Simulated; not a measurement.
**RaSe (rocksalt structure)**

Computed with an electronic-structure code (plane waves, PAW, 600 eV cutoff): PBE, scalar-relativistic, no spin polarisation, Γ-centred 8×8×8 mesh, 0.05 eV Gaussian smearing. The datasets are the program's generated set soft_2.

```yaml
crystal:
  lattice:
    - [0.00000, 3.42861, 3.42861]
    - [3.42861, 0.00000, 3.42861]
    - [3.42861, 3.42861, 0.00000]
  atoms:
    - { symbol: Ra, position: [0.50000, 0.50000, 0.50000] }
    - { symbol: Se, position: [0.00000, 0.00000, 0.00000] }
```

The structure was built from a prototype; whether the compound forms in it isn't claimed.

The geometry was relaxed with PBE and stays fixed; the gap of the first row includes a band path, the others are on their meshes. A negative pressure means that the level wants a smaller cell.

```tsv
level	k-mesh	gap (eV)	P (GPa)	rough cost (core-min)
PBE	8×8×8	2.25	0.0	–
r²SCAN	8×8×8	2.62	-0.2	0.4
PBE with spin–orbit coupling	8×8×8	2.08	-0.1	1.4
PBEsol	8×8×8	2.14	-1.6	0.27
```

What do the gap and the pressure become under LDA (8×8×8)?

Gap 2.08 eV, pressure -2.7 GPa; cost of the order of 15 core-seconds.

**Why the levels differ.**

To first order a pressure P at this geometry moves the equilibrium volume by ΔV/V ≈ P/B0, with B0 = 33 GPa from PBE's equation of state: r²SCAN −0.16/33.2 = −0.5 %, about 40.1 Å³/atom; PBEsol −1.63/33.2 = −4.9 %, about 38.3 Å³/atom; LDA −2.66/33.2 = −8.0 %, about 37.1 Å³/atom (from 40.30). These are estimates, not relaxations, and those over 6 % overshoot where the cell shrinks, since it stiffens.

The pressures rise from LDA over PBEsol to PBE. The gradient terms favour an uneven density and so weaken the binding; PBEsol's are smaller than PBE's, and LDA has none.

Spin–orbit coupling narrows the gap on the mesh by 0.17 eV: it mixes and splits the levels near the band edges, and the outer parts move into the gap.

Kohn–Sham gaps of semilocal functionals lie under measured ones, often by a third or more.

Pressures are a third of the stress tensor's trace; costs are rough, on shared cores.
